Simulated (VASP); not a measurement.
VS:

```
V S
1.0
     1.75553    1.01355    4.88410
    -1.75553    1.01355    4.88410
     0.00000   -2.02711    4.88410
V S
1 1
Direct
  0.50000 0.50000 0.50000
  0.00000 0.00000 0.00000
```

The cell was built by a generator and needn't be a form met in nature.

* Program: VASP 6.6.1
* Task: relaxation of cell and atoms
* Functional: PBE
* Potentials or basis: VASP PAW PBE potentials, release 64 (V_sv, S)
* Cutoff: 600 eV
* k mesh: 9 × 9 × 9
* Occupations: gaussian, width 0.05 eV
* Spin: collinear spin, ferromagnetic start
* Starting moments: [2.0, 0.0] μB

At the start: pressure -15.9 GPa; volume 26.07 Å³/atom.

Q: Where does the relaxation end?

A: Over 8 steps the energy falls by 1511.3 meV/atom and the volume is 13.90 Å³/atom (-46.7 %); space group R-3m (No. 166, to 0.05 Å); moment 0.00 μB per cell.

The path:
```csv
step,energy change (eV),largest force (eV/Å),pressure (GPa),volume (Å³)
1,0.0000,0.0000,-15.93,52.14
2,-2.4557,0.0000,-20.52,34.38
3,-0.5505,0.0000,125.27,19.18
4,-2.9331,0.0000,-10.58,30.22
5,-3.0223,0.0000,0.86,27.70
6,-3.0212,0.0000,-1.44,28.12
7,-3.0222,0.0000,-0.68,27.95
8,-3.0225,0.0000,0.01,27.80
```

Final structure:
```xyz
2
Lattice="1.5876 0.9166 3.1841 -1.5876 0.9166 3.1841 0.0000 -1.8332 3.1841" Properties=species:S:1:pos:R:3 pbc="T T T"
V     0.0000    0.0000    4.7762
S     1.5876    0.9166    3.1841
```

Caveat: the volume moved by over 15 % at a fixed basis, so the end points are rough.

Timing: the PBE cell relaxation behind this (2 atoms in its input) took 34 min on one MPI rank of Intel Xeon 6975P-C (Granite Rapids). Launch command: `mpirun -np 1 vasp_std > vasp.out`. The host was shared with other jobs, which can slow a run.
